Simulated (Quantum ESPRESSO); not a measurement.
# Collinear magnetic orders of CoO with Quantum ESPRESSO

A self-consistent run ends on one state, which hangs on the start. Several orders of CoO are started in Quantum ESPRESSO and their energies compared.

Method: LDA with U = 3.5 eV on Co d (ortho-atomic projectors); plane waves with GBRV 1.5 LDA potentials, no spin-orbit coupling, in Quantum ESPRESSO 7.5.

## Step 1: The starting structure

The structure is tetragonal, space group I4/mmm (No. 139). Conventional cell: a = 3.016 Å, b = 3.016 Å, c = 4.214 Å, α = 90.00°, β = 90.00°, γ = 90.00°. Co has 6 O at 2.11 to 2.13 Å nearest. Nearest to O lie 6 Co at 2.11 to 2.13 Å. Farther neighbours and most contacts between anions are not listed.

Structure file:

```cif
data_structure
_symmetry_space_group_name_H-M 'P 1'
_symmetry_Int_Tables_number 1
_cell_length_a 2.9981
_cell_length_b 2.9981
_cell_length_c 2.9981
_cell_angle_alpha 119.605
_cell_angle_beta 119.605
_cell_angle_gamma 90.686
_cell_volume 19.17
loop_
_atom_site_label
_atom_site_type_symbol
_atom_site_fract_x
_atom_site_fract_y
_atom_site_fract_z
_atom_site_occupancy
Co1 Co 0.00000 0.00000 0.00000 1
O2 O 0.50000 0.50000 0.00000 1
```

The cell comes from the Crystallography Open Database.

## Step 2: Start 1: ferro +

The signs are those of the starting moments on the seeded atoms, the atoms that are given a moment.

File pw.in:

```
&CONTROL
  calculation = 'scf'
  prefix = 'pwscf'
  outdir = './tmp'
  pseudo_dir = './pseudo'
  disk_io = 'nowf'
/
&SYSTEM
  ibrav = 0
  nat = 2
  ntyp = 2
  ecutwfc = 40
  ecutrho = 280
  nbnd = 20
  occupations = 'smearing'
  smearing = 'fd'
  degauss = 0.00367493
  nspin = 2
  starting_magnetization(1) = 0.1765
  starting_magnetization(2) = 0
/
&ELECTRONS
  conv_thr = 4d-09
  electron_maxstep = 150
  mixing_beta = 0.3
/
ATOMIC_SPECIES
Co     58.9332 co_lda_v1.2.uspp.F.UPF
O      15.9990 o_lda_v1.2.uspp.F.UPF
CELL_PARAMETERS angstrom
  -1.5080000000    1.5080000000    2.1072475377
   1.5080000000   -1.5080000000    2.1072475377
   1.5080000000    1.5080000000   -2.1072475377
ATOMIC_POSITIONS crystal
Co      0.0000000000    0.0000000000    0.0000000000
O       0.5000000000    0.5000000000    0.0000000000
K_POINTS automatic
10 10 10 0 0 0
HUBBARD {ortho-atomic}
U Co-3d 3.5000
```

Command:

```
$ OMP_NUM_THREADS=1 mpirun -n 4 pw.x -nk 4 -in pw.in > pw.out
```

What it wrote:

```text
Program PWSCF v.7.5 starts

     Message from routine setup:
     using ibrav=0 with symmetry is DISCOURAGED, use correct ibrav instead

     K-points division:     npool     =       4
     Subspace diagonalization in iterative solution of the eigenvalue problem:

     G-vector sticks info
     --------------------
     sticks:   dense  smooth     PW     G-vecs:    dense   smooth      PW
     Sum         713     413    169                10193     4429    1163

     Using Slab Decomposition

     bravais-lattice index     =            0
     lattice parameter (alat)  =       5.6656  a.u.
     unit-cell volume          =     129.3525 (a.u.)^3
     number of atoms/cell      =            2
     number of atomic types    =            2
     number of electrons       =        23.00
     number of Kohn-Sham states=           20
     kinetic-energy cutoff     =      40.0000  Ry
     charge density cutoff     =     280.0000  Ry
     scf convergence threshold =      4.0E-09
     mixing beta               =       0.3000
     number of iterations used =            8  plain     mixing
     Exchange-correlation= SLA  PZ   NOGX NOGC
                           (   1   1   0   0   0   0   0)
     Hubbard projectors: ortho-atomic
     Hubbard parameters of DFT+U (Dudarev formulation) in eV:
     U(Co-3d) =  3.5000

     Internal variables: lda_plus_u =T, lda_plus_u_kind = 0

     Internal variables: orbital_resolved =F, hub_pot_fix =F, apply_U = F

     celldm(1)=   5.665593  celldm(2)=   0.000000  celldm(3)=   0.000000
     celldm(4)=   0.000000  celldm(5)=   0.000000  celldm(6)=   0.000000

     crystal axes: (cart. coord. in units of alat)
               a(1) = (  -0.502985   0.502985   0.702860 )
               a(2) = (   0.502985  -0.502985   0.702860 )
               a(3) = (   0.502985   0.502985  -0.702860 )

     reciprocal axes: (cart. coord. in units 2 pi/alat)
               b(1) = (  0.000000  0.994066  0.711379 )
               b(2) = (  0.994066  0.000000  0.711379 )
               b(3) = (  0.994066  0.994066  0.000000 )

     PseudoPot. # 1 for Co read from file:
     co_lda_v1.2.uspp.F.UPF
     Pseudo is Ultrasoft + core correction, Zval = 17.0
     Generated by new atomic code, or converted to UPF format
     Using radial grid of  863 points,  6 beta functions with:
                l(1) =   0
                l(2) =   0
                l(3) =   1
                l(4) =   1
                l(5) =   2
                l(6) =   2
     Q(r) pseudized with  8 coefficients,  rinner =    1.200   1.200   1.200
                                                       1.200   1.200

     PseudoPot. # 2 for O  read from file:
     o_lda_v1.2.uspp.F.UPF
     Pseudo is Ultrasoft + core correction, Zval =  6.0
     Generated by new atomic code, or converted to UPF format
     Using radial grid of  737 points,  5 beta functions with:
                l(1) =   0
                l(2) =   0
                l(3) =   1
                l(4) =   1
                l(5) =   2
     Q(r) pseudized with  8 coefficients,  rinner =    0.900   0.900   0.900
                                                       0.900   0.900

     atomic species   valence    mass     pseudopotential
     Co               17.00    58.93320     Co( 1.00)
     O                 6.00    15.99900     O ( 1.00)

     Starting magnetic structure
     atomic species   magnetization
     Co              0.176
     O               0.000

     16 Sym. Ops., with inversion, found

   Cartesian axes

     site n.     atom                  positions (alat units)
         1        Co     tau(   1) = (   0.0000000   0.0000000   0.0000000  )
         2        O      tau(   2) = (   0.0000000   0.0000000   0.7028603  )

     number of k points=   102  Fermi-Dirac smearing, width (Ry)=  0.0037

     Number of k-points >= 100: set verbosity='high' to print them.

     Dense  grid:    10193 G-vectors     FFT dimensions: (  32,  32,  32)

     Smooth grid:     4429 G-vectors     FFT dimensions: (  24,  24,  24)

     Check: negative core charge=   -0.000039
     Generating pointlists ...
     new r_m :   0.2899 (alat units)  1.6426 (a.u.) for type    1
     new r_m :   0.2899 (alat units)  1.6426 (a.u.) for type    2

     Initial potential from superposition of free atoms

     starting charge      22.0000, renormalised to      23.0000

     STARTING HUBBARD OCCUPATIONS:

     =================== HUBBARD OCCUPATIONS ===================
     ------------------------ ATOM    1 ------------------------
     Tr[ns(  1)] (up, down, total) =   5.00000  2.00000  7.00000
     Atomic magnetic moment for atom   1 =   3.00000
     [... lines left out ...]
     Number of occupied Hubbard levels =    7.0000

     Atomic wfc used for Hubbard projectors are orthogonalized

     Starting wfcs are   17 randomized atomic wfcs +    3 random wfcs

     Self-consistent Calculation

     iteration #  1     ecut=    40.00 Ry     beta= 0.30
     Davidson diagonalization with overlap
     ethr =  1.00E-02,  avg # of iterations =  5.1

     =================== HUBBARD OCCUPATIONS ===================
     ------------------------ ATOM    1 ------------------------
     Tr[ns(  1)] (up, down, total) =   4.63575  0.93572  5.57148
     Atomic magnetic moment for atom   1 =   3.70003
     [... lines left out ...]
     Number of occupied Hubbard levels =    5.5715

     total energy              =    -328.61021555 Ry
     estimated scf accuracy    <       6.06640494 Ry

     total magnetization       =     3.66 Bohr mag/cell
     absolute magnetization    =     3.74 Bohr mag/cell

     iteration #  2     ecut=    40.00 Ry     beta= 0.30
     Davidson diagonalization with overlap
     ethr =  1.00E-02,  avg # of iterations =  2.0

     total energy              =    -329.57653050 Ry
     estimated scf accuracy    <       5.27146292 Ry

     total magnetization       =     0.99 Bohr mag/cell
     absolute magnetization    =     1.01 Bohr mag/cell

     iteration #  3     ecut=    40.00 Ry     beta= 0.30
     Davidson diagonalization with overlap
     ethr =  1.00E-02,  avg # of iterations =  1.1

     total energy              =    -330.39097217 Ry
     estimated scf accuracy    <       0.20539491 Ry

     total magnetization       =     3.01 Bohr mag/cell
     absolute magnetization    =     3.04 Bohr mag/cell

     [... further iterations left out ...]

     iteration # 14     ecut=    40.00 Ry     beta= 0.30
     Davidson diagonalization with overlap
     ethr =  2.34E-08,  avg # of iterations =  1.0

     total energy              =    -330.41807363 Ry
     estimated scf accuracy    <       0.00000290 Ry

     total magnetization       =     2.99 Bohr mag/cell
     absolute magnetization    =     3.01 Bohr mag/cell

     iteration # 15     ecut=    40.00 Ry     beta= 0.30
     Davidson diagonalization with overlap
     ethr =  1.26E-08,  avg # of iterations =  1.0

     total energy              =    -330.41807443 Ry
     estimated scf accuracy    <       0.00000006 Ry

     total magnetization       =     2.99 Bohr mag/cell
     absolute magnetization    =     3.01 Bohr mag/cell

     iteration # 16     ecut=    40.00 Ry     beta= 0.30
     Davidson diagonalization with overlap
     ethr =  2.43E-10,  avg # of iterations =  1.0

     total energy              =    -330.41807445 Ry
     estimated scf accuracy    <       0.00000002 Ry

     total magnetization       =     2.99 Bohr mag/cell
     absolute magnetization    =     3.01 Bohr mag/cell

     iteration # 17     ecut=    40.00 Ry     beta= 0.30
     Davidson diagonalization with overlap
     ethr =  7.24E-11,  avg # of iterations =  1.2

     Magnetic moment per site  (integrated on atomic sphere of radius R)
     atom   1 (R=0.290)  charge= 14.5527  magn=  2.5752
     atom   2 (R=0.290)  charge=  5.7035  magn=  0.2954

     End of self-consistent calculation

     =================== HUBBARD OCCUPATIONS ===================
     ------------------------ ATOM    1 ------------------------
     Tr[ns(  1)] (up, down, total) =   4.97209  2.33435  7.30644
     Atomic magnetic moment for atom   1 =   2.63774
     [... lines left out ...]
     Number of occupied Hubbard levels =    7.3064

     Number of k-points >= 100: set verbosity='high' to print the bands.

     the Fermi energy is    13.0446 ev

!    total energy              =    -330.41807445 Ry
     estimated scf accuracy    <          1.5E-09 Ry
     smearing contrib. (-TS)   =      -0.00249354 Ry
     internal energy E=F+TS    =    -330.41558092 Ry

     The total energy is F=E-TS. E is the sum of the following terms:
     one-electron contribution =    -181.86212974 Ry
     hartree contribution      =     104.05408775 Ry
     xc contribution           =     -39.43417357 Ry
     ewald contribution        =    -213.29243594 Ry
     Hubbard energy            =       0.11907059 Ry

     total magnetization       =     2.99 Bohr mag/cell
     absolute magnetization    =     3.01 Bohr mag/cell

     convergence has been achieved in  17 iterations

=------------------------------------------------------------------------------=
   JOB DONE.
=------------------------------------------------------------------------------=
```

Wall time 13 s (4 MPI ranks of Intel Xeon Platinum 8488C (Sapphire Rapids), shared host); peak memory 0.32 GiB; 50 s of CPU time.

Spin moment in the atom's sphere by atom:

```
atom  spin moment in the atom's sphere (μB)
 Co1                                   2.58
  O2                                   0.30
```

Numbers from this step:

```yaml
smearing_term_ts: 0.03393 eV
magnetization: 2.986 μB
absolute_magnetization: 3.006 μB
final_state: ferromagnetic
```

(Continued in part 2 of 2.)

[Logs and program files are shortened in this print: banners, set-up blocks, solver, clock and traceback lines can be left out without a mark of their own.]

[Logs are printed without paths, hosts, clocks, repeated set-up lines and the standing remarks that a program may print on its own settings, such as how far it seeks lower states.]

[Hosts, paths, dates, database ids (printed as entryN), source tags and the programs' standing remarks are cut or masked in the printed files.]

[Where a cell is said to come from a database of computed structures, the database is the Materials Project.]
